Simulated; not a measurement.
# Structure search for Ti2W3

Method: DFT PBE, scalar-relativistic, plane waves, PAW. Settings: cutoff 420 eV, Γ-centred meshes spaced at most about 0.3 Å⁻¹, and about 0.25 Å⁻¹ or finer for metals (2π included), Gaussian smearing. No spin polarisation.

The zero of energy is the elements' standard structures at the same level; no fitted shifts are applied.

All energies are static (0 K, no zero-point motion). Larger cells and other orderings weren't all tried, so the list isn't exhaustive. These runs have no spin–orbit coupling, which can matter for W.

Invented guesses were relaxed alike, and ends that match in structure were merged. ΔE counts from the first row. Coordination counts all near atoms (those within 1.25 times the shortest distance at each site; a plus sign parts nearer from farther groups). The ends were matched against large subsets of the Crystallography Open Database and the Materials Project, so a missing match doesn't prove that a structure is unreported.

```
#                   reached from  type and space group  atoms  Å³/atom   coordination  ΔE (meV/atom)  gap on mesh (eV)  in databases                   checks
1  Ti and W ordered on bcc sites        R-3m (No. 166)      5     16.1  Ti 8+6, W 8+6              0              0.00      no match                        -
2  Ti and W ordered on bcc sites         Fmmm (No. 69)      5     16.5   Ti 14, W 8+6             67              0.00      no match  unstable against strain
3  Ti and W ordered on hcp sites    P6_3/mmc (No. 194)     10     16.6    Ti 12, W 12            397              0.00      no match                        -
```

The lowest: Space group R-3m (No. 166), trigonal, a = 4.499 Å, c = 13.798 Å. Ti has 5 W at 2.73–2.80 Å, 3 Ti at 2.79 Å and 6 W at 3.16–3.18 Å; W on a site of symmetry 3m is surrounded by 4 W at 2.68–2.77 Å, 4 Ti at 2.73–2.76 Å, 3 Ti at 3.18 Å and 3 W at 3.23 Å; around W on a site of symmetry -3m lie 6 W at 2.77 Å, 2 Ti at 2.80 Å and 6 Ti at 3.16 Å. Its energy over the elements is −0.06 eV/atom. A negative formation energy is needed for stability but isn't enough: competing phases decide. An observed structure of this formula, if there is one, may be missing.

```cif
data_structure
_symmetry_space_group_name_H-M 'P 1'
_symmetry_Int_Tables_number 1
_cell_length_a 5.2820
_cell_length_b 5.2820
_cell_length_c 5.2820
_cell_angle_alpha 50.412
_cell_angle_beta 50.412
_cell_angle_gamma 50.412
_cell_volume 80.62
loop_
_atom_site_label
_atom_site_type_symbol
_atom_site_fract_x
_atom_site_fract_y
_atom_site_fract_z
_atom_site_occupancy
Ti1 Ti 0.79690 0.79690 0.79690 1
Ti2 Ti 0.20310 0.20310 0.20310 1
W1 W 0.40295 0.40295 0.40295 1
W2 W 0.59705 0.59705 0.59705 1
W3 W 0.00000 0.00000 0.00000 1
```

The second: Space group Fmmm (No. 69), orthorhombic, a = 3.173 Å, b = 4.549 Å, c = 22.800 Å. Around Ti lie 2 W at 2.74 Å, 4 Ti at 2.77 Å, 2 Ti at 2.95 Å, 2 Ti at 3.17 Å, 2 W at 3.18 Å and 2 Ti at 3.37 Å; around W on a site of symmetry mmm lie 8 W at 2.73–2.77 Å and 6 W at 3.17–3.18 Å; W on a site of symmetry mm2 has 6 W at 2.73–2.77 Å, 2 Ti at 2.74 Å, 4 W at 3.17–3.18 Å and 2 Ti at 3.18 Å. Counting all near atoms, the first has Ti 8+6, W 8+6 and the second has Ti 14, W 8+6. Shaken at random and relaxed again, row 2 came back. Cells without such a test can be saddle points.

```yaml
crystal:
  lattice:
    - [0.00000, 2.27429, 11.39978]
    - [1.58625, 0.00000, 11.39978]
    - [1.58625, 2.27429, 0.00000]
  atoms:
    - { symbol: Ti, position: [0.19546, 0.19546, 0.80454] }
    - { symbol: Ti, position: [0.80454, 0.80454, 0.19546] }
    - { symbol: W, position: [0.00000, 0.00000, 0.00000] }
    - { symbol: W, position: [0.59767, 0.59767, 0.40233] }
    - { symbol: W, position: [0.40233, 0.40233, 0.59767] }
```

Some structure types and database cells were kept out of the candidates from the start, so a known form may be missing.
